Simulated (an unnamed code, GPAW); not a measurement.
**Geometry or basis: what sets the conductance of H2 in line between two Rh chains**

Aim: the conductance of H2 in line between two Rh chains after relaxation, and whether geometry, basis or functional moves it most.

Program: GPAW 26.7.0 and the unnamed code. Level of theory: unnamed-code plane waves; relaxation of the junction with the lead ends held; PAW set soft_1, in the first sound run; inputs show where later runs differ. Results are calculated unless marked as measured.

## 1. The structure

The cell holds 18 atoms: 16 Rh and 2 H. Its edges and angles: a = 9.000 Å, b = 9.000 Å, c = 38.156 Å, α = 90.0°, β = 90.0°, γ = 90.0°. Regions: left lead, 8 atoms (8 Rh); channel, 2 atoms (2 H); right lead, 8 atoms (8 Rh). Vacuum lies along a and b. The structure is stacked along c, and the current runs across the ab planes.

## 2. Relaxing the atoms

Transmission follows bond lengths closely, so the atoms between the held lead ends are relaxed first, from a slightly shaken start that lets symmetry break.

input.yaml

```yaml
crystal:
  lattice:
    - [9.0, 0.0, 0.0]
    - [0.0, 9.0, 0.0]
    - [0.0, 0.0, 38.1556]
  atoms:
    - { symbol: Rh, position: [0.5, 0.5, 0.0301397436] }
    - { symbol: Rh, position: [0.5, 0.5, 0.0904192307] }
    - { symbol: Rh, position: [0.5, 0.5, 0.1506987179] }
    - { symbol: Rh, position: [0.5, 0.5, 0.210978205] }
    - { symbol: Rh, position: [0.5, 0.5, 0.2712576922] }
    - { symbol: Rh, position: [0.5, 0.5, 0.3315371793] }
    - { symbol: Rh, position: [0.4985588666, 0.4962330108, 0.3923464789] }
    - { symbol: Rh, position: [0.4963072847, 0.5067130519, 0.4528227406] }
    - { symbol: H, position: [0.4988024569, 0.5019017191, 0.4901285178] }
    - { symbol: H, position: [0.5094465647, 0.4969224511, 0.5119760196] }
    - { symbol: Rh, position: [0.5017258021, 0.4990681632, 0.5487625917] }
    - { symbol: Rh, position: [0.5016892477, 0.5035874695, 0.6077698432] }
    - { symbol: Rh, position: [0.5, 0.5, 0.6684628207] }
    - { symbol: Rh, position: [0.5, 0.5, 0.7287423078] }
    - { symbol: Rh, position: [0.5, 0.5, 0.789021795] }
    - { symbol: Rh, position: [0.5, 0.5, 0.8493012821] }
    - { symbol: Rh, position: [0.5, 0.5, 0.9095807693] }
    - { symbol: Rh, position: [0.5, 0.5, 0.9698602564] }
kpoints:
  mp_grid: { grid: [1, 1, 2] }
hamiltonian:
  xc: pbe
  pseudopotentials: { kind: paw, paw: { folder: soft_1 } }
scf:
  occupations: { method: fermi_dirac, width: 0.1 }
relax:
  f_tol: 0.03
  max_steps: 80
  constraints: [{ sites: [0, 1, 2, 3, 4, 5, 12, 13, 14, 15, 16, 17] }]
```

On the command line:

```
$ dft run input.yaml --threads 4 --pin off --max-ram 8192MiB --backend cpu --events-out ev --progress --plain --runs-dir out
```

Numbers of over 12 decimals in the logs are rounded to 6 here.

Log:

```text
Engine: dft, x86_64-unknown-linux-gnu
Pseudopotentials: kind: paw
Pseudopotential: Rh, paw, valence charge 17, recommended cutoff 420 eV (normal), soft_1/Rh.paw
Pseudopotential: H, paw, valence charge 1, recommended cutoff 420 eV (normal), soft_1/H.paw
Functional definition: PBE
  parameter kappa = 0.804
  parameter beta = 0.066725
  exchange = pbe_x(kappa = kappa, mu = beta*pi^2/3)
  correlation = pbe_c(beta = beta)
Crystal: 18 atoms, lattice volume = 3090.604 Å³
Basis set: ecut = 420 eV, 60347 PW (Γ), exchange–correlation on 128×128×512 points (8 copies of the dense FFT grid, shifted against one another)
Bands: 165, of which v1, the nominal top of the filled ones, is band 137 counted from 1 (136 counted from 0)
Symmetry: 1 space group operations
Space group: P1 (ITA 1), of the structure as read, at distance tolerance 1.5e-4 Å
k-points: 2
Non-local potential: Rh, projectors of the file, l = 0: 3, l = 1: 2, l = 2: 2, l = 3: 1
Non-local potential: H, projectors of the file, l = 0: 2, l = 1: 1
PAW form: soft (Blöchl's): semilocal exchange-correlation on the pseudo side does not see the compensation charge
PAW one-centre angular grid: Rh, 590 points (default); XC on 64 Gauss nodes
PAW one-centre angular grid: H, 110 points (default); XC on 64 Gauss nodes
Initial density: superposition of atomic densities (neutral atoms: chi_scale 0, normalization atom)
Initial wavefunctions: pseudopotential atomic-orbital guess
Functional: x = pbe(κ = 0.804, μ = 0.219515), c = pbe(β = 0.066725)
SCF iter   1: F=—  HF=-102427.411162 eV  |F-HF|=—  |Δ(HF+E_count)|=         —  Δρ=2.63e-2  dr2=1.65e1  ethr=3.10e-3  ⟨swp⟩=6.0  Hψ=1219  notcnv=0
preconditioner: auto → LDOS  [metal: Δε(μ)=0.142 eV  Ē_g=3.443 eV  σ=0.100 eV  W_gap=0.34  n_scr=330 (ndim 8)  ℏωp=8.1 eV  f_vac=0.750  D(μ)=29.73/eV (n_scr^D=112)  β→1.0]
SCF iter   2: F=—  HF=-102426.177856 eV  |F-HF|=—  |Δ(HF+E_count)|=    1.23e0  Δρ=2.77e-2  dr2=7.64e1  ethr=3.10e-3  ⟨swp⟩=3.5  Hψ=734  notcnv=0  defer=5  recentre
SCF iter   3: F=—  HF=-102424.388697 eV  |F-HF|=—  |Δ(HF+E_count)|=    1.79e0  Δρ=6.19e-3  dr2=1.41e0  ethr=3.10e-3  ⟨swp⟩=2.0  Hψ=576  notcnv=0  defer=6
SCF iter   4: F=—  HF=-102424.272066 eV  |F-HF|=—  |Δ(HF+E_count)|=   1.17e-1  Δρ=2.69e-3  dr2=1.66e-1  ethr=5.14e-4  ⟨swp⟩=2.0  Hψ=620  notcnv=0  defer=6
SCF iter   5: F=—  HF=-102424.247100 eV  |F-HF|=—  |Δ(HF+E_count)|=   2.50e-2  Δρ=9.96e-4  dr2=6.67e-2  ethr=6.06e-5  ⟨swp⟩=2.5  Hψ=568  notcnv=0  defer=6
SCF iter   6: F=—  HF=-102424.246603 eV  |F-HF|=—  |Δ(HF+E_count)|=   4.96e-4  Δρ=4.06e-4  dr2=1.03e-2  ethr=2.43e-5  ⟨swp⟩=1.0  Hψ=324  notcnv=0  defer=6
SCF iter   7: F=—  HF=-102424.248126 eV  |F-HF|=—  |Δ(HF+E_count)|=   1.52e-3  Δρ=2.10e-4  dr2=3.85e-3  ethr=3.77e-6  ⟨swp⟩=1.5  Hψ=331  notcnv=0  defer=6
SCF iter   8: F=—  HF=-102424.248134 eV  |F-HF|=—  |Δ(HF+E_count)|=   8.44e-6  Δρ=7.37e-5  dr2=3.64e-4  ethr=1.40e-6  ⟨swp⟩=1.5  Hψ=325  notcnv=0  defer=6
SCF iter   9: F=—  HF=-102424.248181 eV  |F-HF|=—  |Δ(HF+E_count)|=   4.60e-5  Δρ=3.32e-5  dr2=7.04e-5  ethr=1.33e-7  ⟨swp⟩=2.0  Hψ=452  notcnv=0  defer=6
SCF iter  10: F=-102424.248165 eV  HF=-102424.248180 eV  |F-HF|=1.50e-5  |Δ(HF+E_count)|=   5.80e-8  Δρ=1.73e-5  dr2=1.81e-5  ethr=8.21e-9  ⟨swp⟩=4.0  Hψ=1009  notcnv=0
SCF 1 converged in 10 iterations: F = -102424.248165 eV  dr2 = 1.81e-5
  greatest PAW one-centre occupation: 1.000 electrons in one spin orbital (limit 2), on the Rh atom at site 11 (counted from 0), in its partial waves of l = 0
relax step   1: F+E_penalty+E_count = -102424.24816543 eV  Δ(F+E_penalty+E_count) = +0.000e0 eV  max|allowed force component| = 4.909e0 eV/Å  Δτ_max = 0.0000 Å  (10 SCF iters, dr2 threshold 2.25e-5 eV, accepted)
Initial density: handed on by an earlier stage of this run
Initial wavefunctions: those handed on with the density
iter 1 solved again at ethr=2.18e-3 eV; its pass at ethr=3.10e-3 eV (dr2=5.98e0 eV) is discarded
SCF iter   1: F=—  HF=-102425.701244 eV  |F-HF|=—  |Δ(HF+E_count)|=         —  Δρ=8.66e-3  dr2=5.91e0  ethr=2.18e-3  ⟨swp⟩=1.0  Hψ=1093  notcnv=0  defer=3
preconditioner: auto → LDOS  [metal: Δε(μ)=0.137 eV  Ē_g=3.373 eV  σ=0.100 eV  W_gap=0.32  n_scr=330 (ndim 8)  ℏωp=8.1 eV  f_vac=0.770  D(μ)=43.18/eV (n_scr^D=206)  β→1.0]
SCF iter   2: F=—  HF=-102425.673547 eV  |F-HF|=—  |Δ(HF+E_count)|=   2.77e-2  Δρ=6.99e-3  dr2=2.58e0  ethr=2.16e-3  ⟨swp⟩=2.0  Hψ=349  notcnv=0  defer=3
SCF iter   3: F=—  HF=-102425.513772 eV  |F-HF|=—  |Δ(HF+E_count)|=   1.60e-1  Δρ=2.12e-3  dr2=5.24e-1  ethr=9.42e-4  ⟨swp⟩=2.0  Hψ=402  notcnv=0  defer=3
SCF iter   4: F=—  HF=-102425.503486 eV  |F-HF|=—  |Δ(HF+E_count)|=   1.03e-2  Δρ=7.57e-4  dr2=5.78e-2  ethr=1.91e-4  ⟨swp⟩=1.0  Hψ=325  notcnv=0  defer=3
SCF iter   5: F=—  HF=-102425.503434 eV  |F-HF|=—  |Δ(HF+E_count)|=   5.17e-5  Δρ=2.90e-4  dr2=7.18e-3  ethr=2.11e-5  ⟨swp⟩=1.5  Hψ=326  notcnv=0  defer=3
SCF iter   6: F=—  HF=-102425.503251 eV  |F-HF|=—  |Δ(HF+E_count)|=   1.83e-4  Δρ=1.43e-4  dr2=1.25e-3  ethr=2.62e-6  ⟨swp⟩=2.0  Hψ=347  notcnv=0  defer=3
SCF iter   7: F=—  HF=-102425.503196 eV  |F-HF|=—  |Δ(HF+E_count)|=   5.51e-5  Δρ=5.07e-5  dr2=1.64e-4  ethr=4.57e-7  ⟨swp⟩=1.5  Hψ=326  notcnv=0  defer=3
SCF iter   8: F=-102425.503182 eV  HF=-102425.503206 eV  |F-HF|=2.34e-5  |Δ(HF+E_count)|=   9.76e-6  Δρ=2.00e-5  dr2=2.82e-5  ethr=3.65e-8  ⟨swp⟩=3.0  Hψ=1074  notcnv=0
SCF 2 converged in 8 iterations: F = -102425.503182 eV  dr2 = 2.82e-5
relax step   2: F+E_penalty+E_count = -102425.50318224 eV  Δ(F+E_penalty+E_count) = -1.255e0 eV  max|allowed force component| = 2.211e0 eV/Å  Δτ_max = 0.1943 Å  (8 SCF iters, dr2 threshold 1.00e-4 eV, accepted)
iter 1 solved again at ethr=8.05e-4 eV; its pass at ethr=3.10e-3 eV (dr2=2.21e0 eV) is discarded
SCF iter   1: F=—  HF=-102426.037421 eV  |F-HF|=—  |Δ(HF+E_count)|=         —  Δρ=5.05e-3  dr2=2.17e0  ethr=8.05e-4  ⟨swp⟩=1.0  Hψ=1099  notcnv=0  defer=6
preconditioner: auto → LDOS  [metal: Δε(μ)=0.147 eV  Ē_g=3.369 eV  σ=0.100 eV  W_gap=0.34  n_scr=330 (ndim 8)  ℏωp=8.1 eV  f_vac=0.771  D(μ)=43.77/eV (n_scr^D=222)  β→1.0]
SCF iter   2: F=—  HF=-102426.039616 eV  |F-HF|=—  |Δ(HF+E_count)|=   2.20e-3  Δρ=4.52e-3  dr2=7.82e-1  ethr=7.93e-4  ⟨swp⟩=3.0  Hψ=528  notcnv=0  defer=6
SCF iter   3: F=—  HF=-102425.955099 eV  |F-HF|=—  |Δ(HF+E_count)|=   8.45e-2  Δρ=9.25e-4  dr2=7.82e-2  ethr=2.85e-4  ⟨swp⟩=2.0  Hψ=626  notcnv=0  defer=7
SCF iter   4: F=—  HF=-102425.954726 eV  |F-HF|=—  |Δ(HF+E_count)|=   3.74e-4  Δρ=2.52e-4  dr2=5.26e-3  ethr=2.85e-5  ⟨swp⟩=1.0  Hψ=323  notcnv=0  defer=7
SCF iter   5: F=—  HF=-102425.954562 eV  |F-HF|=—  |Δ(HF+E_count)|=   1.63e-4  Δρ=1.45e-4  dr2=1.46e-3  ethr=1.92e-6  ⟨swp⟩=2.0  Hψ=354  notcnv=0  defer=7
SCF iter   6: F=—  HF=-102425.954579 eV  |F-HF|=—  |Δ(HF+E_count)|=   1.71e-5  Δρ=6.28e-5  dr2=2.08e-4  ethr=5.35e-7  ⟨swp⟩=2.0  Hψ=376  notcnv=0  defer=7
SCF iter   7: F=-102425.954543 eV  HF=-102425.954571 eV  |F-HF|=2.82e-5  |Δ(HF+E_count)|=   8.15e-6  Δρ=2.38e-5  dr2=3.66e-5  ethr=3.65e-8  ⟨swp⟩=3.0  Hψ=1089  notcnv=0
SCF 3 converged in 7 iterations: F = -102425.954543 eV  dr2 = 3.66e-5
relax step   3: F+E_penalty+E_count = -102425.95454302 eV  Δ(F+E_penalty+E_count) = -4.514e-1 eV  max|allowed force component| = 6.959e-1 eV/Å  Δτ_max = 0.2000 Å  (7 SCF iters, dr2 threshold 1.00e-4 eV, accepted)
[...]
relax step   4: F+E_penalty+E_count = -102426.30131999 eV  Δ(F+E_penalty+E_count) = -3.468e-1 eV  max|allowed force component| = 4.664e-1 eV/Å  Δτ_max = 0.1955 Å  (7 SCF iters, dr2 threshold 4.80e-5 eV, accepted)
[...]
relax step   5: F+E_penalty+E_count = -102426.46092293 eV  Δ(F+E_penalty+E_count) = -1.596e-1 eV  max|allowed force component| = 3.867e-1 eV/Å  Δτ_max = 0.1997 Å  (7 SCF iters, dr2 threshold 2.15e-5 eV, accepted)
[...]
relax step   6: F+E_penalty+E_count = -102426.49121221 eV  Δ(F+E_penalty+E_count) = -3.029e-2 eV  max|allowed force component| = 2.031e-1 eV/Å  Δτ_max = 0.0901 Å  (6 SCF iters, dr2 threshold 6.71e-5 eV, accepted)
[...]
relax step   7: F+E_penalty+E_count = -102426.43480311 eV  Δ(F+E_penalty+E_count) = +5.641e-2 eV  max|allowed force component| = 5.854e-1 eV/Å  Δτ_max = 0.1952 Å  (8 SCF iters, dr2 threshold 1.14e-5 eV, rejected (line search))
[...]
relax step   8: F+E_penalty+E_count = -102426.50514200 eV  Δ(F+E_penalty+E_count) = -1.393e-2 eV  max|allowed force component| = 7.365e-2 eV/Å  Δτ_max = 0.0957 Å  (11 SCF iters, accepted)
[...]
relax step   9: F+E_penalty+E_count = -102426.50656003 eV  Δ(F+E_penalty+E_count) = -1.418e-3 eV  max|allowed force component| = 3.117e-2 eV/Å  Δτ_max = 0.0474 Å  (9 SCF iters, accepted)
SCF iter   1: F=—  HF=-102426.505363 eV  |F-HF|=—  |Δ(HF+E_count)|=         —  Δρ=3.29e-4  dr2=4.04e-3  ethr=9.33e-6  ⟨swp⟩=3.0  Hψ=594  notcnv=0  defer=6
preconditioner: auto → LDOS  [metal: Δε(μ)=0.153 eV  Ē_g=3.299 eV  σ=0.100 eV  W_gap=0.36  n_scr=330 (ndim 8)  ℏωp=8.1 eV  f_vac=0.769  D(μ)=46.46/eV (n_scr^D=264)  β→1.0]
SCF iter   2: F=—  HF=-102426.505085 eV  |F-HF|=—  |Δ(HF+E_count)|=   2.78e-4  Δρ=1.69e-4  dr2=7.43e-4  ethr=1.48e-6  ⟨swp⟩=3.0  Hψ=638  notcnv=0  defer=6
SCF iter   3: F=—  HF=-102426.505024 eV  |F-HF|=—  |Δ(HF+E_count)|=   6.10e-5  Δρ=8.85e-5  dr2=2.87e-4  ethr=2.71e-7  ⟨swp⟩=2.0  Hψ=592  notcnv=0  defer=6
SCF iter   4: F=—  HF=-102426.504978 eV  |F-HF|=—  |Δ(HF+E_count)|=   4.60e-5  Δρ=2.91e-5  dr2=4.74e-5  ethr=1.05e-7  ⟨swp⟩=1.0  Hψ=324  notcnv=0  defer=6
SCF iter   5: F=—  HF=-102426.506740 eV  |F-HF|=—  |Δ(HF+E_count)|=   1.76e-3  Δρ=1.34e-5  dr2=1.09e-5  ethr=1.73e-8  ⟨swp⟩=2.0  Hψ=469  notcnv=0  defer=6
SCF iter   6: F=—  HF=-102426.506739 eV  |F-HF|=—  |Δ(HF+E_count)|=   3.38e-7  Δρ=4.59e-6  dr2=1.15e-6  ethr=3.99e-9  ⟨swp⟩=1.0  Hψ=324  notcnv=0  defer=6
SCF iter   7: F=—  HF=-102426.506739 eV  |F-HF|=—  |Δ(HF+E_count)|=   2.09e-8  Δρ=1.92e-6  dr2=1.69e-7  ethr=4.19e-10  ⟨swp⟩=2.0  Hψ=488  notcnv=0  defer=6
SCF iter   8: F=-102426.506740 eV  HF=-102426.506740 eV  |F-HF|=1.62e-8  |Δ(HF+E_count)|=   4.91e-8  Δρ=8.14e-7  dr2=3.85e-8  ethr=3.65e-11  ⟨swp⟩=4.0  Hψ=958  notcnv=0
SCF 10 converged in 8 iterations: F = -102426.506740 eV  dr2 = 3.85e-8
relax step  10: F+E_penalty+E_count = -102426.50673950 eV  Δ(F+E_penalty+E_count) = -1.795e-4 eV  max|allowed force component| = 1.560e-2 eV/Å  Δτ_max = 0.0268 Å  (8 SCF iters, accepted)
SCF converged after 8 iterations
Free energy (F): -102426.506740 eV
Harris-Foulkes:  -102426.506740 eV  (|F-HF|=1.62e-8)
Internal energy: -102424.957797 eV  (E = F + TS)
E sigma→0 (E₀):  -102425.732268 eV
Entropy (-TS):   -1.548942 eV (-86.052 meV/atom)
Fermi energy:    -3.218946 eV
--- Per-component energies (eV) ---
  E_band       = -7996.902633
  E_kinetic    = 8595.997644
  E_local      = -93515.881206  (includes V_loc(G=0)·N_el)
  E_nonlocal   = 4860.605633
  E_hartree    = 40355.112604
  E_xc         = -3179.519371
  E_vxc        = -3980.128322  (∫ρ·V_xc dr)
  E_paw        = -57686.228520  (= ΣΔE_a)
  E_vpaw       = -4667.717220  (= ΣTr[D̂ρ^β])
  E_aug_tail   = -0.000456  (compensation charges beyond the density's cutoff)
  E_ewald      = -1855.044125
  E_smearing   = -1.548942  (= −TS)
  E_closure    = -0.000000  (closes the sum)
  Σ components = -102426.506740   (vs F -102426.506740, Δ=0.00e0)
--- Forces (eV/Å), atoms counted from 1 ---
  atom   1  Rh    -0.00338842    -0.00384723     0.12254781
  atom   2  Rh     0.00501112     0.00218641     0.08359194
  atom   3  Rh    -0.00345829     0.00125595    -0.05921943
  atom   4  Rh    -0.01028877     0.02848069    -0.32667945
  atom   5  Rh     0.03953205    -0.10024468     0.21294682
  atom   6  Rh    -0.02414083     0.08124805     0.09861482
  atom   7  Rh    -0.00156758     0.00368193     0.00106717
  atom   8  Rh     0.00569647    -0.01460490     0.00838437
  atom   9  H     -0.00249776     0.01138555    -0.00349224
  atom  10  H      0.00307115    -0.00060939    -0.01559613
  atom  11  Rh    -0.00293806    -0.00176228     0.01054409
  atom  12  Rh    -0.00054000    -0.00075698    -0.00204312
  atom  13  Rh    -0.07886488    -0.02898478    -0.09556555
  atom  14  Rh     0.10444118     0.03037575    -0.21431774
  atom  15  Rh    -0.02926663    -0.00959275     0.32498798
  atom  16  Rh    -0.00311085     0.00189417     0.06059309
  atom  17  Rh     0.00131694    -0.00513904    -0.08361068
  atom  18  Rh     0.00102367     0.00498927    -0.12277861
  max |Σ_I F_I| component: 4.43e-5 eV/Å
--- Relaxed structure (10 steps of the walk, 9 accepted, 0 SCFs on fresh bases) ---
  F+E_penalty+E_count = -102426.50673950 eV   max|allowed force component| = 1.560e-2 eV/Å
  atoms:
    - { symbol: Rh, position: [0.5, 0.5, 0.0301397436] }
    - { symbol: Rh, position: [0.5, 0.5, 0.090419] }
    - { symbol: Rh, position: [0.5, 0.5, 0.150699] }
    - { symbol: Rh, position: [0.5, 0.5, 0.210978] }
    - { symbol: Rh, position: [0.5, 0.5, 0.2712576922] }
    - { symbol: Rh, position: [0.5, 0.5, 0.331537] }
    - { symbol: Rh, position: [0.512235, 0.475474, 0.389795] }
    - { symbol: Rh, position: [0.486362, 0.564425, 0.445753] }
    - { symbol: H, position: [0.517483, 0.479770, 0.487556] }
    - { symbol: H, position: [0.528086, 0.499457, 0.512703] }
    - { symbol: Rh, position: [0.441024, 0.474035, 0.554191] }
    - { symbol: Rh, position: [0.527361, 0.505911, 0.610223] }
    - { symbol: Rh, position: [0.5, 0.5, 0.668463] }
    - { symbol: Rh, position: [0.5, 0.5, 0.7287423078] }
    - { symbol: Rh, position: [0.5, 0.5, 0.789021795] }
    - { symbol: Rh, position: [0.5, 0.5, 0.8493012821] }
    - { symbol: Rh, position: [0.5, 0.5, 0.9095807693] }
    - { symbol: Rh, position: [0.5, 0.5, 0.9698602564] }
```

It took 1.8 min on 4 threads of Intel Xeon Platinum 8375C at 2.90GHz (Ice Lake), shared host; peak memory 4.4 GiB.

Relaxation path:

```csv
step,energy less that of the first step (eV),largest force component (eV/Å)
1,0.0000,4.9092
2,-1.2550,2.2114
3,-1.7064,0.6959
4,-2.0532,0.4664
5,-2.2128,0.3867
6,-2.2430,0.2031
7,-2.1866,0.5854
8,-2.2570,0.0737
9,-2.2584,0.0312
10,-2.2586,0.0156
```

Relaxation step 7 was tried and not accepted.

The atoms that moved most (Å):

```csv
atom,dx,dy,dz,length
Rh11,-0.546,-0.225,0.207,0.626
Rh8,-0.090,0.519,-0.270,0.592
H9,0.168,-0.199,-0.098,0.279
Rh12,0.231,0.021,0.094,0.250
Rh7,0.123,-0.187,-0.097,0.244
H10,0.168,0.023,0.028,0.172
```

This step gave:

```yaml
free_energy: -102426.5067 eV
smearing_term_ts: 1.549 eV
symmetry_operations: 1
```

The relaxation lowered the energy of the cell by 2.26 eV.

[end of part 1 of 4]

[Logs are printed without paths, hosts, clocks, repeated set-up lines and the standing remarks that a program may print on its own settings, such as how far it seeks lower states.]

[Hosts, paths, dates, database ids (printed as entryN), source tags and the programs' standing remarks are cut or masked in the printed files.]
